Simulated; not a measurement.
# Gradients around a point defect in AlAs with yttrium replacing Al

Defect: yttrium replacing Al, neutral cell, 54 atoms; a supercell of AlAs (zinc blende type, F-43m) built from a COD entry, with the ions relaxed around the defect (PBE).

```cif
data_YAl26As27
_symmetry_space_group_name_H-M 'F-43m'
_symmetry_Int_Tables_number 216
_cell_length_a 16.9824
_cell_length_b 16.9824
_cell_length_c 16.9824
_cell_angle_alpha 90.000
_cell_angle_beta 90.000
_cell_angle_gamma 90.000
loop_
_atom_site_label
_atom_site_type_symbol
_atom_site_symmetry_multiplicity
_atom_site_Wyckoff_symbol
_atom_site_fract_x
_atom_site_fract_y
_atom_site_fract_z
Y Y 4 a 0.0000 0.0000 0.0000
Al2 Al 48 h 0.1684 0.0001 0.1684
Al5 Al 16 e 0.3334 0.8334 0.1666
Al9 Al 16 e 0.6666 0.6666 0.3334
Al15 Al 24 f 0.5000 0.6666 0.5000
As28 As 16 e 0.0915 0.9085 0.0915
As29 As 24 g 0.2500 0.9165 0.2500
As33 As 48 h 0.5833 0.7500 0.4167
As41 As 16 e 0.4167 0.5833 0.4167
As54 As 4 c 0.7500 0.2500 0.7500
```

One atom of each set is listed; the run and its k-mesh use a cell of 54 atoms with edges of 12.01, 12.01, 12.01 Å.

Level of theory: DFT, r2SCAN, plane waves and PAW, scalar-relativistic, 500 eV cutoff, Γ-centred 2×2×2 k-points, Fermi–Dirac smearing 0.01 eV.

Conventions: |V_zz| ≥ |V_yy| ≥ |V_xx|, η = (V_xx − V_yy)/V_zz, C_Q = eQV_zz/h.

Moments used: Q(75As) = 311.0 mb; Q(27Al) = 146.6 mb. A dash for C_Q marks nuclei without such a moment.

Problem. List the sites by distance from the defect with their parameters.

Solution. The run is not spin-polarised.

```json
{"site": "Y", "atoms alike": "1", "distance (Å)": "0.00", "V_zz (10²¹ V/m²)": "0.00", "η": "–", "C_Q (MHz)": "–"}
{"site": "As28", "atoms alike": "4", "distance (Å)": "2.69", "V_zz (10²¹ V/m²)": "-12.86", "η": "0.00", "C_Q (MHz)": "-96.7"}
{"site": "Al2", "atoms alike": "12", "distance (Å)": "4.04", "V_zz (10²¹ V/m²)": "-0.49", "η": "0.17", "C_Q (MHz)": "-1.75"}
{"site": "As33", "atoms alike": "12", "distance (Å)": "4.69", "V_zz (10²¹ V/m²)": "0.051", "η": "0.61", "C_Q (MHz)": "0.380"}
{"site": "Al15", "atoms alike": "6", "distance (Å)": "5.66", "V_zz (10²¹ V/m²)": "-0.015", "η": "0.54", "C_Q (MHz)": "-0.055"}
{"site": "As29", "atoms alike": "6", "distance (Å)": "6.17", "V_zz (10²¹ V/m²)": "-2.41", "η": "0.03", "C_Q (MHz)": "-18.1"}
{"site": "Al9", "atoms alike": "4", "distance (Å)": "6.93", "V_zz (10²¹ V/m²)": "0.011", "η": "0.00", "C_Q (MHz)": "0.037"}
{"site": "Al5", "atoms alike": "4", "distance (Å)": "6.93", "V_zz (10²¹ V/m²)": "<0.005", "η": "–", "C_Q (MHz)": "≈0"}
{"site": "As54", "atoms alike": "1", "distance (Å)": "7.35", "V_zz (10²¹ V/m²)": "0.00", "η": "–", "C_Q (MHz)": "0"}
{"site": "As41", "atoms alike": "4", "distance (Å)": "7.35", "V_zz (10²¹ V/m²)": "-0.12", "η": "0.00", "C_Q (MHz)": "-0.869"}
```

In the pure host every site is cubic and has no gradient, so all of these come from the defect and its images; values under about 0.05 can also be noise of the relaxation.

The impurity has 4 As at 2.69 Å.

The defect repeats with the cell of 54 atoms, so it feels its images. As29, Al9, Al5, As54 and As41 lie about as near to a second image as to the first, so V_zz and η there (zeros too) aren't those beside a lone defect. The relaxation keeps the site symmetry -43m of the start, so the impurity can't leave its site; a start off the site could end lower. Without spin–orbit coupling (the program notes it for Y) the gradients can shift by some per cent, and by up to a factor of two, as the program warns. With these PAW files V_zz is typically within 2 to 3 % of all-electron values, but misses above 10 % occur on Al.

The run took 52 s of wall time (3.3 min of CPU time) and 6.8 GiB at its peak, on 4 threads of AMD EPYC 7B13 (Zen 3) (x86_64; 8 cores open to the job, memory cap 8.0 GiB, no GPU), a shared host with a load of 0.3 a core.
